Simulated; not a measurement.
**Step by step: LuP, relaxation of cell and atoms**

Theory: DFT, PBE, PAW with the program's default frozen-core files, scalar-relativistic.

Command: `dft run input.yaml --threads 1 --pin off --max-ram 2048MiB --backend cpu --events-out ev --progress --plain --runs-dir out` The run took 12 s on 1 thread of AMD EPYC 9R14 (Zen 4), with other jobs on the host.

```yaml
crystal:
  lattice:
    - [0.0, 2.6453509159, 2.6453509159]
    - [2.6453509159, 0.0, 2.6453509159]
    - [2.6453509159, 2.6453509159, 0.0]
  atoms:
    - { symbol: Lu, position: [0.0, 0.0, 0.0] }
    - { symbol: P, position: [0.5, 0.5, 0.5] }
kpoints:
  mp_grid: { grid: [12, 12, 12] }
scf:
  occupations: { method: fermi_dirac, width: 0.05 }
hamiltonian:
  xc: pbe
  pseudopotentials: { kind: paw }
output:
  forces: true
  stress: true
relax:
  f_tol: 0.005
  max_steps: 80
  cell: {}
```

Spin–orbit coupling is left out, though it moves levels of the heavy atoms by tenths of an eV or more.

The cell is built from the rocksalt type as a first guess.

The cutoff is 420 eV; energies and pressures of the walk include the program's estimate of the Pulay term.

Each frame lists the cell vectors (Å), then Cartesian positions (Å); symmetry keeps all forces zero. Free energies count from the first step, -15491.0496 eV.

The walk took 7 evaluations in all; steps that aren't listed are left out.

Step 1: E = 0.0 meV, P = 14.56 GPa

```
cell 0.0000 2.6454 2.6454 2.6454 0.0000 2.6454 2.6454 2.6454 0.0000
Lu    0.0000    0.0000    0.0000
P     2.6454    2.6454    2.6454
```

Step 2:

```
cell 0.0000 2.7743 2.7743 2.7743 0.0000 2.7743 2.7743 2.7743 0.0000
Lu    0.0000    0.0000    0.0000
P     2.7743    2.7743    2.7743
```

Task: Give the energy, pressure of step 2.

Result: E = -206.5 meV, P = -1.16 GPa
```
Lu    0.0000    0.0000    0.0000
P     2.7743    2.7743    2.7743
```

Task: How does the relaxation end?

Result: It converges, with a = 5.525 Å, b = 5.525 Å, c = 5.525 Å, α = 90.00°, β = 90.00°, γ = 90.00° (conventional cell, space group Fm-3m). The last solve (on a basis chosen afresh for the final cell, so its energy is not quite comparable) gives E = -211.1 meV, P = 0.00 GPa:
```
cell 0.0000 2.7625 2.7625 2.7625 0.0000 2.7625 2.7625 2.7625 0.0000
Lu    0.0000    0.0000    0.0000
P     2.7625    2.7625    2.7625
```
